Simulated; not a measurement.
# YSi$_{2}$Ru$_{2}$: relaxation

Input:

```yaml
crystal:
  lattice:
    - [0.0, 4.113774, 0.0]
    - [4.113774, 0.0, 0.0]
    - [2.056887, 2.056887, -4.789018]
  atoms:
    - { symbol: "Y", position: [0.0, 0.0, 0.0] }
    - { symbol: Ru, position: [0.75, 0.25, 0.5] }
    - { symbol: Ru, position: [0.25, 0.75, 0.5] }
    - { symbol: Si, position: [0.371, 0.371, 0.258] }
    - { symbol: Si, position: [0.629, 0.629, 0.742] }
  symmetry: { tolerance: 0.0003 }
kpoints:
  mp_grid: { grid: [7, 7, 7], shift: [0, 0, 0] }
magnetization:
  spin_polarized: false
scf:
  occupations: { method: fermi_dirac }
  lower_state_search: "off"
hamiltonian:
  pseudopotentials: { kind: paw }
  xc: pbe
basis:
  ecutwfc: 420
  fft_grid_basis: typed
relax:
  max_steps: 40
  cell: { p_target: 0.0 }
  f_tol: 0.03
output:
  forces: true
  stress: true
  eigenvalues: true
  bader: true
  populations: true
  elf: true
  write_potential: true
  volumetric_format: npy
  dos:
    e_range: [-12, 8]
    de: 0.05
    projected: { site_lists: { Ru: [Ru], Si: [Si], "Y": ["Y"] } }
checkpoint:
  read: saved_state
```

Launch command:

```bash
dft run input.yaml --threads 2 --pin off --max-ram 3584MiB --backend cpu --events-out ev --progress --plain --runs-dir out
```

Origin of the cell: a known structure type with other elements, at an estimated volume, so it need not be a known compound.

The smearing width isn't typed, so it takes its default of 0.1 eV.

The saved state is a converged single point of the same cell.

Steps («new basis» is an SCF on plane waves selected anew at the same cell):

```tsv
step	ΔF (meV/atom)	max force component (eV/Å)	P (GPa)	volume (Å³)	SCF iterations	step was
1	0.0	0.033	5.35	81.05	6	accepted
2	-8.5	0.074	-1.55	84.47	6	accepted
3	-9.5	0.041	-0.13	83.74	6	accepted
4	-9.5	0.002	-0.04	83.74	6	accepted
5	-9.5	0.000	0.00	83.72	6	accepted
6	-9.7	0.000	0.00	83.72	8	new basis
```

Step 1, with forces in eV/Å:

```xyz
5
Lattice="0.000 4.114 0.000 4.114 0.000 0.000 2.057 2.057 -4.789" Properties=species:S:1:pos:R:3:forces:R:3 pbc="T T T" step=1
Y     0.000    0.000    0.000    0.000    0.000    0.000
Ru    2.057    4.114   -2.395    0.000    0.000    0.000
Ru    4.114    2.057   -2.395    0.000    0.000    0.000
Si    2.057    2.057   -1.236    0.000    0.000   -0.033
Si    4.114    4.114   -3.553    0.000    0.000    0.033
```

Step 2, with forces in eV/Å:

```xyz
5
Lattice="0.000 4.197 0.000 4.197 0.000 0.000 2.099 2.099 -4.795" Properties=species:S:1:pos:R:3:forces:R:3 pbc="T T T" step=2
Y     0.000    0.000    0.000    0.000    0.000    0.000
Ru    2.099    4.197   -2.397    0.000    0.000    0.000
Ru    4.197    2.099   -2.397    0.000    0.000    0.000
Si    2.099    2.099   -1.262    0.000    0.000   -0.074
Si    4.197    4.197   -3.533    0.000    0.000    0.074
```

Step 3, with forces in eV/Å:

```xyz
5
Lattice="0.000 4.176 0.000 4.176 0.000 0.000 2.088 2.088 -4.802" Properties=species:S:1:pos:R:3:forces:R:3 pbc="T T T" step=3
Y     0.000    0.000    0.000    0.000    0.000    0.000
Ru    2.088    4.176   -2.401    0.000    0.000    0.000
Ru    4.176    2.088   -2.401    0.000    0.000    0.000
Si    2.088    2.088   -1.260    0.000    0.000   -0.041
Si    4.176    4.176   -3.542    0.000    0.000    0.041
```

Step 6, with forces in eV/Å:

```xyz
5
Lattice="0.000 4.175 0.000 4.175 0.000 0.000 2.088 2.088 -4.803" Properties=species:S:1:pos:R:3:forces:R:3 pbc="T T T" step=6
Y     0.000    0.000    0.000    0.000    0.000    0.000
Ru    2.088    4.175   -2.401    0.000    0.000    0.000
Ru    4.175    2.088   -2.401    0.000    0.000    0.000
Si    2.088    2.088   -1.262    0.000    0.000    0.000
Si    4.175    4.175   -3.540    0.000    0.000    0.000
```

```yaml
Free_energy_lowered_by: 9.7 meV/atom
Volume_change: 3.30 %
Final_pressure: 0.00 GPa
Relaxation_steps_listed: 6
Formation_energy_elements_under_the_same_functional_gases_as_molecules_uncorrected: -0.901 eV/atom
```

Caveats: no moments, though an odd count or open d shells may carry them; the relaxation held the start's symmetry, so the end may be a saddle point.

The run took 46 s on 2 threads of Intel(R) Xeon(R) 6975P-C (Granite Rapids), on a shared host, peak memory 0.53 GiB, from a saved density.
